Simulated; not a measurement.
All numbers below come from DFT PBE, scalar-relativistic, plane waves, PAW. All cells share a 420 eV cutoff and Γ-centred k meshes spaced at most about 0.3 Å⁻¹ (about 0.25 or finer for metals, 2π included). No spin polarisation.

Temperature and zero-point effects are left out.

Two relaxed structures of Sn3W:

A.

Space group Pm-3n (No. 223). a = 5.573 Å, b = 5.573 Å, c = 5.573 Å, α = 90.00°, β = 90.00°, γ = 90.00°
```
atom  site  symmetry       x       y       z
  Sn    6c     -4m.2  0.2500  0.0000  0.5000
   W    2a      m-3.  0.0000  0.0000  0.0000
```

B.

Space group Fm-3m (No. 225). a = 7.104 Å, b = 7.104 Å, c = 7.104 Å, α = 90.00°, β = 90.00°, γ = 90.00°
```
atom  site  symmetry       x       y       z
  Sn    8c      -43m  0.2500  0.7500  0.7500
  Sn    4b      m-3m  0.5000  0.0000  0.0000
   W    4a      m-3m  0.0000  0.0000  0.0000
```

Question: Which is lower in energy, and by how much?

Answer: A is lower, by 212 meV/atom. A has the A15 type, space group Pm-3n (No. 223), 21.6 Å³/atom and no gap on its mesh; B has the BiF3 (D0_3) type, space group Fm-3m (No. 225), 22.4 Å³/atom and no gap. Counting all near atoms (those within 1.25 times the shortest distance at each site; a plus sign parts nearer from farther groups), A has Sn 2+12, W 12 and B has Sn 8+6, W 8+6. The denser one is the lower, and pressure would at first widen the difference. Even the lower one lies +0.63 eV/atom against the reference forms of the elements (uncorrected), so neither is stable at this level. In A, around Sn lie 2 Sn at 2.79 Å, 4 W at 3.12 Å and 8 Sn at 3.41 Å; around W lie 12 Sn at 3.12 Å. In B, around Sn on a site of symmetry -43m lie 4 Sn at 3.08 Å, 4 W at 3.08 Å and 6 Sn at 3.55 Å; around Sn on a site of symmetry m-3m lie 8 Sn at 3.08 Å and 6 W at 3.55 Å; around W lie 8 Sn at 3.08 Å and 6 Sn at 3.55 Å. Both come from invented guesses. The lowest form computed isn't among them: it has the ReO3 type, space group Pm-3m (No. 221), 36.8 Å³/atom and lies 212 meV/atom below the best shown.

Spin–orbit coupling, which can matter for W, is left out. Cells relaxed within their symmetry can be saddle points. Some candidate types were left out of the draw beforehand, so a known form may be missing.
